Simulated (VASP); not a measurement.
NbP, 4 atoms in the cell. The cell holds a slab with vacuum, 4 atoms: a = 3.322 Å, b = 3.332 Å, c = 16.373 Å, α = 90.00°, β = 90.00°, γ = 91.75°. The cell was built by a generator and needn't be a form met in nature.

- Program: VASP 6.6.1
- Task: single point
- Functional: LDA
- Potentials or basis: VASP PAW LDA potentials, release 64 (Nb_sv, P)
- Cutoff: 520 eV
- k mesh: 4 × 4 × 1
- Occupations: fermi-dirac, width 0.1 eV
- Spin: no spin polarisation
- Dipole correction: no
- Further INCAR settings: ALGO = Fast; EDIFF = 1e-07; NBANDS = 26

Potentials or basis: VASP PAW LDA potentials, release 64 (Nb_sv, P).

Launch:

```console
$ cat potpaw_LDA.64/Nb_sv/POTCAR potpaw_LDA.64/P/POTCAR > POTCAR
$ mpirun -np 1 vasp_std > vasp.out
```

Hardware: 1 thread of Intel(R) Xeon(R) Platinum 8559C (Emerald Rapids), with other jobs on the host.

Q: How long does it take, and how much memory?

A: Run time: 2.2 min on 1 thread of Intel(R) Xeon(R) Platinum 8559C (Emerald Rapids), with other jobs on the host, peak memory 0.23 GiB. Counts: scf iterations 45, k points 10.
